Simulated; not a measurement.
Gap and volume across the chalcopyrite alloy of AgGaS2 and AgInS2

Calculated with an electronic-structure code (density functional theory, PAW, plane waves); no spin–orbit coupling unless a column names it. Quasirandom supercells of 64 atoms; x is the share of AgInS2. The table shows one arrangement for each x. Cell lengths and atoms (angles held) relaxed with PBEsol at the single k point (¼, ¼, ¼) without its symmetry partners; gaps are single points at Γ of the supercell, onto which other points of the small cell's zone fold.

A dash: not run, or no gap in that cell.

```
    x  volume per atom (Å³)  r²SCAN gap (eV)  HSE06 gap (eV)
0.062                 21.13             1.45            2.15
0.375                 21.99                –            1.86
0.500                 22.34             1.08            1.76
0.625                 22.71             0.99            1.67
0.812                 23.28                –            1.54
0.938                 23.66             0.79            1.46
```

Question: Estimate the HSE06 gap and the volume of a cell at x = 0.188.

Answer: A line between the neighbours at x = 0.062 and 0.375 gives 2.03 eV. A straight line through the volumes, 20.92 + 2.89·x, gives 21.46 Å³. The run gave 2.03 eV and 21.47 Å³ per atom.

r²SCAN lies 0.69 eV under HSE06 on average here.

Replacing gallium with indium expands the lattice almost linearly and narrows the HSE06 gap steadily, from 2.15 to 1.46 eV. The decline flattens towards the indium-rich side, which indicates modest downward bowing. r²SCAN follows the same course with a nearly constant offset, so the trend hardly depends on the functional.

In these chalcopyrites the valence band edge is an antibonding mix of Ag 4d and S 3p, common to both parents, while the conduction band edge is antibonding between the group 13 s orbital and sulfur. The longer In–S bonds weaken that s–p repulsion, which probably lowers the conduction band edge and accounts for most of the narrowing.

Near both ends, the HSE06 gaps fall clearly below those measured for the parent compounds. The likely cause is too small a share of exact exchange for these Ag d–S p states, perhaps together with an error in the relaxed sulfur position, to which the gap is sensitive. Without mixing energies, the smooth trend says nothing about miscibility.

Time and hardware: 19 timed runs behind this (inputs of 64 atoms) needed 4.1 to 27 s of wall time each (median 7.8 s), on one NVIDIA GB200 GPU, with 8 threads of Arm Neoverse V2. Of these: r2SCAN single point (5 runs), 4.1 to 4.5 s each; HSE06 single point (7 runs), 24 to 27 s each. Launch command: `dft run in.yaml --threads 8 --pin off --max-ram 118750MiB --runs-dir r --events-out ev --progress --plain --backend cuda --devices 0, --max-vram 170GiB`. The times give a sense of scale, and aren't a controlled comparison. The hosts were shared, and the program was a development build.
